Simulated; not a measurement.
**KAcS2 (NaFeO2-type structure)**

Level of theory: DFT, PBE, scalar-relativistic, no spin polarisation; plane waves to 600 eV with PAW datasets, 3×3×6 k-mesh, Gaussian smearing of 0.05 eV; PAW files: the program's generated set soft_2.

```cif
data_structure
_symmetry_space_group_name_H-M 'P 1'
_symmetry_Int_Tables_number 1
_cell_length_a 15.6936
_cell_length_b 15.6936
_cell_length_c 7.8468
_cell_angle_alpha 32.830
_cell_angle_beta 32.830
_cell_angle_gamma 32.830
_cell_volume 505.37
loop_
_atom_site_label
_atom_site_type_symbol
_atom_site_fract_x
_atom_site_fract_y
_atom_site_fract_z
_atom_site_occupancy
K1 K 0.25000 0.25000 0.50000 1
Ac1 Ac 0.00000 0.00000 0.00000 1
S1 S 0.13105 0.13105 0.26211 1
S2 S 0.36895 0.36895 0.73789 1
K2 K 0.25000 0.75000 0.50000 1
Ac2 Ac 0.00000 0.50000 0.00000 1
S3 S 0.13105 0.63105 0.26211 1
S4 S 0.36895 0.86895 0.73789 1
K3 K 0.75000 0.25000 0.50000 1
Ac3 Ac 0.50000 0.00000 0.00000 1
S5 S 0.63105 0.13105 0.26211 1
S6 S 0.86895 0.36895 0.73789 1
K4 K 0.75000 0.75000 0.50000 1
Ac4 Ac 0.50000 0.50000 0.00000 1
S7 S 0.63105 0.63105 0.26211 1
S8 S 0.86895 0.86895 0.73789 1
```

The cell came from substitution into a structure type; whether the compound takes it is for experiment to say.

The cell above (space group R-3m at a tolerance of 0.05 Å) comes from a relaxation within its symmetry on a finer mesh. All atoms were then moved at random (spread 0.15 Å) and the cell was relaxed without symmetry at fixed volume.

Task: Is the structure a local minimum under this test?

Result: It returns: the energy ends within 0.1 meV/atom of the undisturbed cell and space group R-3m is found again (tolerance 0.05 Å). The test covers only distortions that fit this cell.

(step (a selection, trial steps included), E − E(end) (meV/atom)): (1, 113.1), (2, 34.4), (3, 1.8), (4, 0.0), (5, 0.0), (6, 0.0)

No spin–orbit coupling, a notable omission for heavy elements.

Wall times with 16 atoms in the input, where recorded: PBE single point, 36 s; PBE fixed-volume relaxation, 10 min. They ran on 2 threads (processor not recorded). The times give a sense of scale, and aren't a controlled comparison. The program was a development build.
